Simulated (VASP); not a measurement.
# YN in VASP: work function with PBE

Aim: the work function of YN with PBE.

All numbers are computed with VASP 6.6.1; they aren't measurements. Logs are shortened: lines on timing, memory, paths and dates and some standing lists are left out, and cuts for length are marked.

## Step 1: Starting point

The cell holds a slab with vacuum, 8 atoms: a = 3.467 Å, b = 3.467 Å, c = 21.355 Å, α = 90.00°, β = 90.00°, γ = 90.00°.

The cell was built by a generator and needn't be a form met in nature.

## Step 2: Work function, PBE

INCAR reads:

```
SYSTEM = YN
PREC     = Accurate       ! precision mode
ENCUT    = 700            ! plane-wave cutoff, eV
EDIFF    = 1E-6           ! SCF threshold, eV
ISMEAR   = 0              ! smearing method
SIGMA    = 0.03           ! smearing width, eV
LREAL    = .FALSE.        ! projectors in reciprocal space
LASPH    = .TRUE.         ! aspherical terms in the spheres
NELM     = 100            ! most SCF steps
ALGO     = Normal         ! electronic algorithm
ISIF     = 2              ! what is computed and relaxed
LWAVE    = .FALSE.        ! write WAVECAR
LCHARG   = .TRUE.         ! write CHGCAR
LDIPOL   = .TRUE.       
IDIPOL   = 3            
DIPOL    = 0.5 0.5 0.500
GGA      = PE             ! functional
LVHAR    = .TRUE.       
LVACPOTAV= .TRUE.       
KPAR     = 2
```

KPOINTS reads:

```
regular mesh
0
G
  7 7 1
  0 0 0
```

POSCAR reads:

```
YN                                      
1.0
    3.4672556800      0.0000000000      0.0000000000
    0.0000000000      3.4672556800      0.0000000000
    0.0000000000      0.0000000000     21.3551600000
  Y               N             
     4     4
Direct
     0.0000000000000000    1.0000000000000000    0.3307017473923441
     0.5000000000000000    0.5000000000000000    0.4424363724329293
     0.0000000000000000    0.0000000000000000    0.5575636275670708
     0.5000000000000000    0.5000000000000000    0.6692982526076560
     0.5000000000000000    0.5000000000000000    0.3326297281287994
     1.0000000000000000    0.0000000000000000    0.4411633698028302
     0.5000000000000000    0.5000000000000000    0.5588366301971699
     0.0000000000000000    0.0000000000000000    0.6673702718712007
```

Potentials or basis: VASP PAW PBE potentials, release 64 (Y_sv, N).

Command:

```bash
cat potpaw_PBE.64/Y_sv/POTCAR potpaw_PBE.64/N/POTCAR > POTCAR
mpirun -np 2 vasp_std > vasp.out
```

OUTCAR:

```text
SYSTEM = YN
   PREC = Accurate
   ENCUT = 700
   EDIFF = 1E-6
   ISMEAR = 0
   LREAL = .FALSE.
   LASPH = .TRUE.
   NELM = 100
   ISIF = 2
   GGA = PE

 ion  position               nearest neighbor table
   1  0.000  0.000  0.331-   6 2.36   5 2.45   5 2.45   5 2.45   5 2.45   2 3.42   2 3.42   2 3.42
                             2 3.42
   2  0.500  0.500  0.442-   5 2.34   6 2.45   6 2.45   6 2.45   6 2.45   7 2.49   1 3.42   1 3.42
                             1 3.42   1 3.42   3 3.47   3 3.47   3 3.47   3 3.47
   3  0.000  0.000  0.558-   8 2.34   7 2.45   7 2.45   7 2.45   7 2.45   6 2.49   4 3.42   4 3.42
                             4 3.42   4 3.42   2 3.47   2 3.47   2 3.47   2 3.47
   4  0.500  0.500  0.669-   7 2.36   8 2.45   8 2.45   8 2.45   8 2.45   3 3.42   3 3.42   3 3.42
                             3 3.42
   5  0.500  0.500  0.333-   2 2.34   1 2.45   1 2.45   1 2.45   1 2.45
   6  0.000  0.000  0.441-   1 2.36   2 2.45   2 2.45   2 2.45   2 2.45   3 2.49
   7  0.500  0.500  0.559-   4 2.36   3 2.45   3 2.45   3 2.45   3 2.45   2 2.49
   8  0.000  0.000  0.667-   3 2.34   4 2.45   4 2.45   4 2.45   4 2.45

  LATTYP: Found a simple tetragonal cell.
 ALAT       =     3.4672556800
 C/A-ratio  =     6.1590958299

  Lattice vectors:

 A1 = (   3.4672556800,   0.0000000000,   0.0000000000)
 A2 = (   0.0000000000,   3.4672556800,   0.0000000000)
 A3 = (   0.0000000000,   0.0000000000,  21.3551600000)

Analysis of symmetry for initial positions (statically):
=====================================================================
 Subroutine PRICEL returns:
 Original cell was already a primitive cell.

 Routine SETGRP: Setting up the symmetry group for a
 simple tetragonal supercell.

 Subroutine GETGRP returns: Found 16 space group operations
 (whereof  8 operations were pure point group operations)
 out of a pool of 16 trial point group operations.

The static configuration has the point symmetry C_4v.
 The point group associated with its full space group is D_4h.

Analysis of symmetry for dynamics (positions and initial velocities):
=====================================================================
 Subroutine PRICEL returns:
 Original cell was already a primitive cell.

 Routine SETGRP: Setting up the symmetry group for a
 simple tetragonal supercell.

 Subroutine GETGRP returns: Found 16 space group operations
 (whereof  8 operations were pure point group operations)
 out of a pool of 16 trial point group operations.

The dynamic configuration has the point symmetry C_4v.
 The point group associated with its full space group is D_4h.

 Subroutine INISYM returns: Found 16 space group operations
 (whereof  8 operations are pure point group operations),
 and found     1 'primitive' translations

----------------------------------------------------------------------------------------

                                     Primitive cell

  volume of cell :     256.7288

  direct lattice vectors                    reciprocal lattice vectors
     3.467255680  0.000000000  0.000000000     0.288412535  0.000000000  0.000000000
     0.000000000  3.467255680  0.000000000     0.000000000  0.288412535  0.000000000
     0.000000000  0.000000000 21.355160000     0.000000000  0.000000000  0.046827090

  length of vectors
     3.467255680  3.467255680 21.355160000     0.288412535  0.288412535  0.046827090

  position of ions in fractional coordinates (direct lattice)
     0.000000000  0.000000000  0.330701747
     0.500000000  0.500000000  0.442436372
     0.000000000  0.000000000  0.557563628
     0.500000000  0.500000000  0.669298253
     0.500000000  0.500000000  0.332629728
     0.000000000  0.000000000  0.441163370
     0.500000000  0.500000000  0.558836630
     0.000000000  0.000000000  0.667370272

  ion indices of the primitive-cell ions
   primitive index   ion index
                 1           1
                 2           2
                 3           3
                 4           4
                 5           5
                 6           6
                 7           7
                 8           8

----------------------------------------------------------------------------------------

 KPOINTS: regular mesh

Automatic generation of k-mesh.
 Grid dimensions read from file:
 generate k-points for:    7    7    1

 Generating k-lattice:

  Cartesian coordinates                     Fractional coordinates (reciprocal lattice)
     0.041201791  0.000000000  0.000000000     0.142857143  0.000000000  0.000000000
     0.000000000  0.041201791  0.000000000     0.000000000  0.142857143  0.000000000
     0.000000000  0.000000000  0.046827090     0.000000000  0.000000000  1.000000000

  Length of vectors
     0.041201791  0.041201791  0.046827090

  Shift w.r.t. Gamma in fractional coordinates (k-lattice)
     0.000000000  0.000000000  0.000000000

 Subroutine IBZKPT returns following result:
 ===========================================

 Found     10 irreducible k-points:

 Following reciprocal coordinates:
            Coordinates               Weight
  0.000000  0.000000  0.000000      1.000000
  0.142857  0.000000  0.000000      4.000000
  0.285714  0.000000  0.000000      4.000000
  0.428571  0.000000  0.000000      4.000000
  0.142857  0.142857  0.000000      4.000000
  0.285714  0.142857  0.000000      8.000000
  0.428571  0.142857  0.000000      8.000000
  0.285714  0.285714  0.000000      4.000000
  0.428571  0.285714  0.000000      8.000000
  0.428571  0.428571  0.000000      4.000000
   k-points           NKPTS =     10   k-points in BZ     NKDIM =     10   number of bands    NBANDS=     38
   number of dos      NEDOS =    301   number of ions     NIONS =      8
   total plane-waves  NPLWV = 172800
   dimension x,y,z NGX =    30 NGY =   30 NGZ =  192
   dimension x,y,z NGXF=    60 NGYF=   60 NGZF=  384
   ions per type =               4   4
   NGX,Y,Z   is equivalent  to a cutoff of  14.38, 14.38, 14.95 a.u.
   NGXF,Y,Z  is equivalent  to a cutoff of  28.77, 28.77, 29.89 a.u.
 SYSTEM =  YN
   PREC   = accura    normal or accurate (medium, high low for compatibility)
   ISTART =      0    job   : 0-new  1-cont  2-samecut
   ICHARG =      2    charge: 1-file 2-atom 10-const
   ISPIN  =      1    spin polarized calculation?
   LNONCOLLINEAR =      F non collinear calculations
   LSORBIT =      F    spin-orbit coupling
   LASPH  =      T    aspherical Exc in radial PAW
   ENCUT  =  700.0 eV  51.45 Ry    7.17 a.u.   7.48  7.48 46.07*2*pi/ulx,y,z
   NELM   =    100;   NELMIN=  2; NELMDL= -5     # of ELM steps
   EDIFF  = 0.1E-05   stopping-criterion for ELM
   LREAL  =      F    real-space projection
   EDIFFG = 0.1E-04   stopping-criterion for IOM
   NSW    =      0    number of steps for IOM
   IBRION =     -1    ionic relax: 0-MD 1-quasi-New 2-CG
   NFREE  =      0    steps in history (QN), initial steepest desc. (CG)
   ISIF   =      2    stress and relaxation
   ISYM   =      2    0-nonsym 1-usesym 2-fastsym
   POTIM  = 0.5000    time-step for ionic-motion
   TEBEG  =    0.0;   TEEND  =   0.0 temperature during run
   PSTRESS=    0.0 pullay stress
   NELECT =      64.0000    total number of electrons
   NUPDOWN=      -1.0000    fix difference up-down
   EMIN   =  10.00;   EMAX   =-10.00  energy-range for DOS
   EFERMI =   0.00;   METHOD = LEGACY
   ISMEAR =     0;   SIGMA  =   0.03  broadening in eV -4-tet -1-fermi 0-gaus
   EFERMI_NEDOS =   21; number of points for ismear=-14 and -15
   IALGO  =     38    algorithm
   IMIX   =      4    mixing-type and parameters
     AMIX     =   0.40;   BMIX     =  1.00
     AMIX_MAG =   1.60;   BMIX_MAG =  1.00
  volume/ion in A,a.u.               =      32.09       216.56
  Fermi-wavevector in a.u.,A,eV,Ry     =   1.030331  1.947043 14.443691  1.061581
  Thomas-Fermi vector in A             =   2.164423
   LORBIT       =      0    0 simple, 1 ext, 2 COOP (PROOUT), +10 PAW based schemes
   GGA     = PE    functional components
   LHFCALC =     F    Hartree Fock is set to
   AEXX    =    0.0000 exact exchange contribution
   IVDW    =     0    specifies the selected vdW correction
   LEPSILON=     F    determine dielectric tensor
   LRPA    =     F    only Hartree local field effects (RPA)
 non-spin polarized calculation
 Gauss-broadening in eV      SIGMA  =   0.03
  energy-cutoff  :      700.00
  volume of cell :      256.73
 maximum number of plane-waves:     10867
 NGX is ok and might be reduce to    30
   NGX = 15   NGY = 15   NGZ = 93

 dipolmoment           0.000000      0.000000     -0.000000 electrons x Angstroem

 number of electron      64.0000008 magnetization

 dipolmoment           0.000000      0.000000      0.000000 electrons x Angstroem

 Free energy of the ion-electron system (eV)
  ---------------------------------------------------
  ext. energy  EPLUGINS =         0.00000000
  ---------------------------------------------------
  free energy    TOTEN  =       -71.45104199 eV

  energy without entropy =      -71.45104199  energy(sigma->0) =      -71.45104199

 E-fermi :   0.3734     XC(G=0):  -5.8983

 val. band max:        0.2354583888   @ k =   0.0000   0.0000   0.0000
 cond. band min:       0.5148806609   @ k =   0.0000   0.0000   0.0000
 fundamental gap:      0.2794222721
 Fermi energy:         0.3734442054

 k-point     1 :       0.0000    0.0000    0.0000
  band No.  band energies     occupation
      1     -41.0494      2.00000
      2     -41.0488      2.00000
      3     -40.6072      2.00000
      4     -40.5333      2.00000
      5     -21.4041      2.00000
      6     -21.3857      2.00000
[... 30 lines left out ...]
     37       2.2954      0.00000
     38       2.9621      0.00000

 k-point     2 :       0.1429    0.0000    0.0000
  band No.  band energies     occupation
      1     -41.0417      2.00000
      2     -41.0412      2.00000
      3     -40.5971      2.00000
      4     -40.5303      2.00000
      5     -21.3944      2.00000
      6     -21.3864      2.00000
[... 320 lines left out ...]
 k-point    10 :       0.4286    0.4286    0.0000
  band No.  band energies     occupation
      1     -40.9766      2.00000
      2     -40.9766      2.00000
      3     -40.5035      2.00000
      4     -40.4998      2.00000
      5     -21.2979      2.00000
      6     -21.2827      2.00000
[... 30 lines left out ...]
     37       4.5093      0.00000
     38       4.5353      0.00000

------------------------ aborting loop because EDIFF is reached ----------------------------------------

  FORCE on cell =-STRESS in cart. coord.  units (eV):
  Direction    XX          YY          ZZ          XY          YZ          ZX
  --------------------------------------------------------------------------------------
  -------------------------------------------------------------------------------------
  Total       -3.5809573     -3.5809573     -0.1214839      0.0000000      0.0000000      0.0000000
  in kB      -22.3478195    -22.3478195     -0.7581491      0.0000000      0.0000000      0.0000000
  external PRESSURE =     -15.1512627 kB  Pullay stress =       0.0000000 kB

 VOLUME and BASIS-vectors are now :
 -----------------------------------------------------------------------------
  energy-cutoff  :      700.00
  volume of cell :      256.73
      direct lattice vectors                 reciprocal lattice vectors
     3.467255680  0.000000000  0.000000000     0.288412535  0.000000000  0.000000000
     0.000000000  3.467255680  0.000000000     0.000000000  0.288412535  0.000000000
     0.000000000  0.000000000 21.355160000     0.000000000  0.000000000  0.046827090

 POSITION                                       TOTAL-FORCE (eV/Angst)
 -----------------------------------------------------------------------------------
      0.00000      0.00000      7.06219         0.000000      0.000000      0.000942
      1.73363      1.73363      9.44830         0.000000      0.000000     -0.008781
      0.00000      0.00000     11.90686         0.000000     -0.000000      0.008781
      1.73363      1.73363     14.29297         0.000000     -0.000000     -0.000942
      1.73363      1.73363      7.10336         0.000000      0.000000      0.004262
      0.00000      0.00000      9.42111        -0.000000      0.000000      0.003022
      1.73363      1.73363     11.93405         0.000000      0.000000     -0.003022
      0.00000      0.00000     14.25180         0.000000      0.000000     -0.004262
 -----------------------------------------------------------------------------------
    total drift:                                0.000000      0.000000      0.000000

  FREE ENERGIE OF THE ION-ELECTRON SYSTEM (eV)
  ---------------------------------------------------
  free  energy   TOTEN  =       -71.4510419865 eV

  energy  without entropy=      -71.4510419865  energy(sigma->0) =      -71.45104199

 vacuum level on the upper side and lower side of the slab         3.412         3.412
```

Wall time 2.6 min (2 MPI ranks of Intel Xeon Platinum 8375C at 2.90GHz (Ice Lake), shared host); peak memory 0.49 GiB.

Results:

| Item | Value |
| --- | --- |
| Free energy | -71.4510 eV |
| Largest force | 0.009 eV/Å |
| Band gap on the k mesh | 0.28 eV, direct |
| Ionisation potential of the upper face | 3.18 eV |

Forces in eV/Å, atoms in the order of the input:
```
Y    0.000  0.000  0.001
Y    0.000  0.000 -0.009
Y    0.000  0.000  0.009
Y    0.000  0.000 -0.001
N    0.000  0.000  0.004
N    0.000  0.000  0.003
N    0.000  0.000 -0.003
N    0.000  0.000 -0.004
```
